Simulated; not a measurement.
The elements of this relaxed trial crystal are hidden behind letters.

```
lattice vectors (Å)
   5.9146   -6.2912    0.0000
   5.9146    6.2912    0.0000
   0.0000    0.0000    3.9115
fractional positions
X 0.7023 0.7023 0.0000
X 0.7489 0.2511 0.5000
X 0.2511 0.7489 0.5000
X 0.2977 0.2977 0.0000
Z 0.0000 0.0000 0.0000
Q 0.5000 0.5000 0.5000
```

Theory: DFT PBE, scalar-relativistic, plane waves, PAW, and for the lanthanide a 4f-in-core norm-conserving potential. Settings of the last relaxation (6-atom cell): 690 eV, 4×4×8 k points, Gaussian smearing of 0.10 eV, no spin polarisation.

| Item | Value |
| --- | --- |
| Space group | Cmmm (No. 65) |
| Conventional cell | a = 11.829 Å, b = 12.582 Å, c = 3.912 Å |
| Volume per atom | 48.52 Å³ |
| Density | 3.12 g/cm³ |
| Energy over the elements | +0.26 eV/atom |
| Gap on the 4×4×8 mesh of the 6-atom cell | 0 eV (a metal) |

Energies are uncorrected and count from the elements' standard states at the same level.

Task: X is an s-block element of period 5, Z is a lanthanide and Q is a p-block element of period 3. Which elements are they?

Result: X = Sr, Z = Tm, Q = Si, so the formula is Sr4TmSi. Density times volume gives a mean mass of 3.12 × 48.52/1.6605 = 91.2 u per atom, and this set has 91.2 u. Sr on a site of symmetry 2mm has 2 Si at 3.09 Å, 1 Tm at 3.52 Å and 2 Sr at 3.91 Å; Tm is surrounded by 6 Sr at 3.52–3.72 Å and 2 Tm at 3.91 Å; around Si lie 6 Sr at 3.09–3.13 Å and 2 Si at 3.91 Å; 1 more site not described. Other sets within the hints have nearly the same mass, so mass alone doesn't settle it; this one was computed.

A structure relaxed within its symmetry needn't be a true minimum. Another cell of the same search, in R-3m, lies 88 meV/atom lower, so this cell isn't the stable form at this level.

The lanthanide is trivalent by construction, without f bands, f moments or other valences. The reference runs of the other elements, and any phases without the lanthanide, used 420 eV, which shifts energies against them by under 10 meV/atom. The lanthanide's reference is the lowest of its hcp, dhcp and fcc cells.

Time and hardware: 3 of the runs behind this (PBE cell relaxation; inputs of 6 atoms) took 2 to 4 min of wall time each, on one thread of Arm Neoverse V2. Launch command: `dft run input.yaml --threads 1 --pin off --max-ram 2816MiB --backend cpu --events-out ev --progress --plain --runs-dir out`. The hosts were shared, and the program was a development build.
